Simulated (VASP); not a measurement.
**CaS in VASP: one cell, several levels of theory**

What does VASP give for CaS, CsCl type, under -3.9 % equal strain in all directions, the cell held fixed? Runs: PBE, r2SCAN. The results are then set beside those of the unnamed code for the same cell. This is a trial cell built on a prototype, not taken from a measured structure, and it needn't be the compound's ground state.

The runs shown are made with VASP 6.6.1. PAW datasets, plane waves. (Calculated; spin-unpolarised; the phase may be known or hypothetical.)

## 1. The structure to begin with

The cell comes from an earlier relaxation with r2SCAN in another program.

The symmetry is Pm-3m (No. 221, cubic); a = 3.342 Å in the conventional setting, 18.67 Å³ an atom. Near Ca stand 8 S at 2.89 Å; near S stand 8 Ca at 2.89 Å.

The structure in full:

```cif
data_structure
_symmetry_space_group_name_H-M 'Pm-3m'
_symmetry_Int_Tables_number 221
_cell_length_a 3.3423
_cell_length_b 3.3423
_cell_length_c 3.3423
_cell_angle_alpha 90.000
_cell_angle_beta 90.000
_cell_angle_gamma 90.000
_cell_volume 37.34
loop_
_atom_site_label
_atom_site_type_symbol
_atom_site_symmetry_multiplicity
_atom_site_Wyckoff_symbol
_atom_site_fract_x
_atom_site_fract_y
_atom_site_fract_z
_atom_site_occupancy
Ca1 Ca 1 a 0.00000 0.00000 0.00000 1
S1 S 1 b 0.50000 0.50000 0.50000 1
```

## 2. Single point with PBE

Contents of INCAR:

```
ENCUT = 520.000000
SIGMA = 0.020000
EDIFF = 1.00e-07
GGA = PE
PREC = Accurate
IBRION = -1
ISIF = 2
ISMEAR = -1
NBANDS = 15
NELM = 120
NSW = 0
LASPH = .TRUE.
LCHARG = .FALSE.
LWAVE = .FALSE.
LREAL = .FALSE.
```

Contents of KPOINTS:

```
KPOINTS created by Atomic Simulation Environment
0
Gamma
8 8 8
0 0 0
```

Contents of KPOINTS_OPT:

```
special points
5
Reciprocal
0.0000000000 0.0000000000 0.0000000000 1
0.0000000000 0.5000000000 0.0000000000 1
0.5000000000 0.5000000000 0.0000000000 1
0.5000000000 0.5000000000 0.5000000000 1
0.0000000000 0.5000000000 0.5000000000 1
```

Contents of POSCAR:

```
Ca S
 1.0000000000000000
     3.3423107234999998    0.0000000000000000    0.0000000000000000
     0.0000000000000000    3.3423107234999998    0.0000000000000000
     0.0000000000000000    0.0000000000000000    3.3423107234999998
 Ca  S
   1   1
Cartesian
  0.0000000000000000  0.0000000000000000  0.0000000000000000
  1.6711553617499997  1.6711553617499997  1.6711553617499997
```

The run uses the recommended PBE PAW datasets (16 valence electrons a neutral cell).

On the command line:

```bash
$ mpirun -np 1 vasp_std
```

Printed to the terminal (iteration lines stand in OSZICAR):

```text
POSCAR found type information on POSCAR CaS
 POSCAR found :  2 types and       2 ions
 LDA part: xc-table for (Slater+PW92), standard interpolation
 POSCAR, INCAR and KPOINTS ok, starting setup
 FFT: planning ... GRIDC
 FFT: planning ... GRID_SOFT
 FFT: planning ... GRID
 WAVECAR not read
 entering main loop
 Start KPOINTS_OPT (optional k-point list driver)
k-point batch [1-5\5]
```

OSZICAR:

```text
N       E                     dE             d eps       ncg     rms          rms(c)
DAV:   1     0.112675548252E+03    0.11268E+03   -0.77675E+03  1050   0.103E+03
DAV:   2    -0.543802767511E+01   -0.11811E+03   -0.11110E+03  1246   0.265E+02
DAV:   3    -0.954841471917E+01   -0.41104E+01   -0.40579E+01  1381   0.476E+01
DAV:   4    -0.970635121364E+01   -0.15794E+00   -0.15786E+00  1525   0.820E+00
DAV:   5    -0.970739117360E+01   -0.10400E-02   -0.10399E-02  1360   0.687E-01    0.598E+00
DAV:   6    -0.948652359153E+01    0.22087E+00   -0.24652E-01  1170   0.328E+00    0.394E+00
DAV:   7    -0.946895065785E+01    0.17573E-01   -0.98824E-02  1459   0.215E+00    0.188E+00
DAV:   8    -0.947090763000E+01   -0.19570E-02   -0.20305E-02  1176   0.112E+00    0.297E-01
DAV:   9    -0.947037956186E+01    0.52807E-03   -0.12928E-03  1324   0.366E-01    0.698E-02
DAV:  10    -0.947050962691E+01   -0.13007E-03   -0.16351E-04  1356   0.836E-02    0.379E-02
DAV:  11    -0.947053883150E+01   -0.29205E-04   -0.43086E-05  1246   0.534E-02    0.218E-02
DAV:  12    -0.947053913247E+01   -0.30097E-06   -0.20521E-06  1461   0.113E-02    0.695E-03
DAV:  13    -0.947053900971E+01    0.12276E-06   -0.40082E-07  1288   0.600E-03    0.130E-03
DAV:  14    -0.947053883224E+01    0.17747E-06   -0.32268E-08   805   0.197E-03    0.232E-04
DAV:  15    -0.947053886819E+01   -0.35957E-07   -0.38623E-09   630   0.596E-04
   1 F= -.94705389E+01 E0= -.94705389E+01  d E =-.125317E-11
       N       E                     dE             ncg
DAV:   1     0.686206130438E+03   -0.25776E+04      150
DAV:   2     0.133298639004E+03   -0.55291E+03      192
DAV:   3     0.114567033328E+03   -0.18732E+02      178
DAV:   4     0.113480769519E+03   -0.10863E+01      233
DAV:   5     0.113467885092E+03   -0.12884E-01      171
DAV:   6     0.113467339593E+03   -0.54550E-03      245
DAV:   7     0.113467335684E+03   -0.39097E-05      165
DAV:   8     0.113467335594E+03   -0.90074E-07      189
```

The lines after F= are the extra pass for the points of KPOINTS_OPT, at fixed density; their E is not a total energy.

Parts of OUTCAR:

```text
k-points           NKPTS =     35   k-points in BZ     NKDIM =     35   number of bands    NBANDS=     15

   NELECT =      16.0000    total number of electrons

   dimension x,y,z NGX =    28 NGY =   28 NGZ =   28
   dimension x,y,z NGXF=    56 NGYF=   56 NGZF=   56

  energy-cutoff  :      520.00
  volume of cell :       37.34
      direct lattice vectors                 reciprocal lattice vectors
     3.342310723  0.000000000  0.000000000     0.299194205  0.000000000  0.000000000
     0.000000000  3.342310723  0.000000000     0.000000000  0.299194205  0.000000000
     0.000000000  0.000000000  3.342310723     0.000000000  0.000000000  0.299194205

 k-points in reciprocal lattice and weights: KPOINTS created by Atomic Simulation Env
   0.00000000  0.00000000  0.00000000       0.002
   0.12500000  0.00000000  0.00000000       0.012
   0.25000000  0.00000000  0.00000000       0.012
   0.37500000  0.00000000  0.00000000       0.012
   0.50000000  0.00000000  0.00000000       0.006
   0.12500000  0.12500000  0.00000000       0.023
   0.25000000  0.12500000  0.00000000       0.047
   0.37500000  0.12500000  0.00000000       0.047
[... 27 more k-points ...]

 E-fermi :   6.2215

 k-point     1 :       0.0000    0.0000    0.0000
  band No.  band energies     occupation
      1     -34.7729      2.00000
      2     -15.6561      2.00000
      3     -15.6561      2.00000
      4     -15.6561      2.00000
      5      -7.4249      2.00000
      6       4.9622      2.00000
      7       4.9622      2.00000
      8       4.9622      2.00000
      9       6.8759      0.00000
     10       6.8759      0.00000
     11       9.9747      0.00000
     12      11.1504      0.00000
     13      11.1504      0.00000
     14      11.1504      0.00000
     15      16.0615      0.00000

 k-point     2 :       0.1250    0.0000    0.0000
  band No.  band energies     occupation
      1     -34.7674      2.00000
      2     -15.7237      2.00000
      3     -15.6501      2.00000
      4     -15.6501      2.00000
      5      -7.2775      2.00000
      6       3.8551      2.00000
      7       4.9097      2.00000
      8       4.9097      2.00000
      9       7.0171      0.00000
     10       7.6728      0.00000
     11      10.6484      0.00000
     12      11.2101      0.00000
     13      11.2373      0.00000
     14      11.2373      0.00000
     15      15.5007      0.00000

 k-point     3 :       0.2500    0.0000    0.0000
  band No.  band energies     occupation
      1     -34.7542      2.00000
      2     -15.8821      2.00000
      3     -15.6354      2.00000
      4     -15.6354      2.00000
      5      -6.8948      2.00000
      6       2.2200      2.00000
      7       4.7808      2.00000
      8       4.7808      2.00000
      9       7.4081      0.00000
     10       8.9638      0.00000
     11      11.3612      0.00000
     12      11.5190      0.00000
     13      11.5190      0.00000
     14      11.8472      0.00000
     15      14.2637      0.00000

 k-point     4 :       0.3750    0.0000    0.0000
  band No.  band energies     occupation
      1     -34.7409      2.00000
      2     -16.0344      2.00000
      3     -15.6207      2.00000
      4     -15.6207      2.00000
      5      -6.4574      2.00000
      6       0.9558      2.00000
      7       4.6496      2.00000
      8       4.6496      2.00000
      9       7.9120      0.00000
     10      10.4974      0.00000
     11      11.5236      0.00000
     12      11.9635      0.00000
     13      11.9635      0.00000
     14      12.4903      0.00000
     15      13.0667      0.00000

 k-point     5 :       0.5000    0.0000    0.0000
  band No.  band energies     occupation
      1     -34.7353      2.00000
      2     -16.0959      2.00000
      3     -15.6146      2.00000
      4     -15.6146      2.00000
      5      -6.2522      2.00000
      6       0.4676      2.00000
      7       4.5947      2.00000
      8       4.5947      2.00000
      9       8.1801      0.00000
     10      11.5946      0.00000
     11      11.6639      0.00000
     12      12.2446      0.00000
     13      12.2446      0.00000
     14      12.2658      0.00000
     15      12.5425      0.00000

 k-point     6 :       0.1250    0.1250    0.0000
  band No.  band energies     occupation
      1     -34.7620      2.00000
      2     -15.7270      2.00000
      3     -15.7047      2.00000
      4     -15.6441      2.00000
      5      -7.1431      2.00000
      6       3.7608      2.00000
      7       4.0366      2.00000
      8       4.8881      2.00000
      9       7.4307      0.00000
     10       8.1581      0.00000
     11      10.5708      0.00000
     12      10.8707      0.00000
     13      11.6470      0.00000
     14      11.8753      0.00000
     15      15.5493      0.00000

 k-point     7 :       0.2500    0.1250    0.0000
  band No.  band energies     occupation
      1     -34.7489      2.00000
      2     -15.8717      2.00000
      3     -15.6955      2.00000
      4     -15.6298      2.00000
      5      -6.7959      2.00000
      6       2.3145      2.00000
      7       4.0219      2.00000
      8       4.8275      2.00000
      9       7.7975      0.00000
     10       9.2938      0.00000
     11      10.6863      0.00000
     12      10.7511      0.00000
     13      11.9535      0.00000
     14      12.9335      0.00000
     15      14.7087      0.00000

 k-point     8 :       0.3750    0.1250    0.0000
  band No.  band energies     occupation
      1     -34.7357      2.00000
      2     -16.0195      2.00000
      3     -15.6775      2.00000
      4     -15.6154      2.00000
      5      -6.4031      2.00000
      6       1.1181      2.00000
      7       4.0829      2.00000
      8       4.7556      2.00000
      9       8.1024      0.00000
     10      10.5707      0.00000
     11      10.9152      0.00000
     12      11.0919      0.00000
     13      11.9765      0.00000
     14      13.4136      0.00000
     15      13.7839      0.00000

 k-point     9 :       0.5000    0.1250    0.0000
  band No.  band energies     occupation
      1     -34.7302      2.00000
      2     -16.0794      2.00000
      3     -15.6700      2.00000
      4     -15.6094      2.00000
      5      -6.2209      2.00000
      6       0.6588      2.00000
      7       4.1016      2.00000
      8       4.7227      2.00000
      9       8.2406      0.00000
     10      11.1150      0.00000
     11      11.1659      0.00000
     12      11.5267      0.00000
     13      11.8411      0.00000
     14      13.2680      0.00000
     15      13.6413      0.00000

 k-point    10 :       0.2500    0.2500    0.0000
  band No.  band energies     occupation
      1     -34.7361      2.00000
      2     -15.8631      2.00000
      3     -15.8206      2.00000
      4     -15.6162      2.00000
      5      -6.5439      2.00000
      6       2.3338      2.00000
      7       2.9666      2.00000
      8       4.9371      2.00000
      9       8.2000      0.00000
     10      10.0983      0.00000
     11      10.1327      0.00000
     12      10.2531      0.00000
     13      11.9035      0.00000
     14      13.6339      0.00000
     15      15.6086      0.00000

 k-point    11 :       0.3750    0.2500    0.0000
  band No.  band energies     occupation
      1     -34.7232      2.00000
      2     -15.9836      2.00000
      3     -15.8120      2.00000
      4     -15.6026      2.00000
      5      -6.2670      2.00000
      6       1.5368      2.00000
      7       3.0310      2.00000
      8       5.0386      2.00000
      9       8.1554      0.00000
     10      10.1441      0.00000
     11      10.1693      0.00000
     12      11.0667      0.00000
     13      11.3460      0.00000
     14      13.4467      0.00000
     15      15.0960      0.00000

 k-point    12 :       0.5000    0.2500    0.0000
  band No.  band energies     occupation
      1     -34.7178      2.00000
      2     -16.0393      2.00000
      3     -15.8014      2.00000
      4     -15.5969      2.00000
      5      -6.1425      2.00000
      6       1.1660      2.00000
      7       3.1433      2.00000
      8       5.0771      2.00000
      9       8.0528      0.00000
     10      10.2980      0.00000
     11      10.3013      0.00000
     12      10.8971      0.00000
     13      11.4869      0.00000
     14      13.6662      0.00000
     15      14.5514      0.00000

[... the tables of k-points 13 to 35 left out ...]

  Total        2.3772515      2.3772515      2.3772515      0.0000000      0.0000000      0.0000000
  in kB      102.0105887    102.0105887    102.0105887      0.0000000      0.0000000      0.0000000
  external PRESSURE =     102.0105887 kB  Pullay stress =       0.0000000 kB

 POSITION                                       TOTAL-FORCE (eV/Angst)
 -----------------------------------------------------------------------------------
      0.00000      0.00000      0.00000         0.000000      0.000000      0.000000
      1.67116      1.67116      1.67116         0.000000      0.000000      0.000000
 -----------------------------------------------------------------------------------
    total drift:                               -0.000000      0.000000      0.000000

  FREE ENERGIE OF THE ION-ELECTRON SYSTEM (eV)
  ---------------------------------------------------
  free  energy   TOTEN  =        -9.4705388682 eV

  energy  without entropy=       -9.4705388682  energy(sigma->0) =       -9.47053887
```

Hardware: 1 MPI rank of Intel Xeon Platinum 8488C, shared host.

The levels at the points of KPOINTS_OPT are read from vasprun.xml.

Band energies at the special points (eV, zero at the top of v, the last band that the electrons fill by count):

```csv
point,v−1,v,c,c+1
Γ,-0.82,-0.82,1.10,1.10
X,-1.18,-1.18,2.40,5.82
M,-3.69,0.00,1.17,3.71
R,-4.24,-4.24,5.07,5.07
```

The PBE gap is 1.10 eV and indirect (M to Γ), with 1.17 eV as the least direct one. The pressure is 10.20 GPa; the forces vanish within 0.01 eV/Å.

(Continued in part 2 of 2.)

Wall time of the runs with 2 atoms in the input: PBE single point, 21 s; r2SCAN single point, 59 s. They ran on one MPI rank of Intel Xeon Platinum 8488C. This isn't a like-for-like benchmark. The machines were shared with other jobs, which can slow a run.
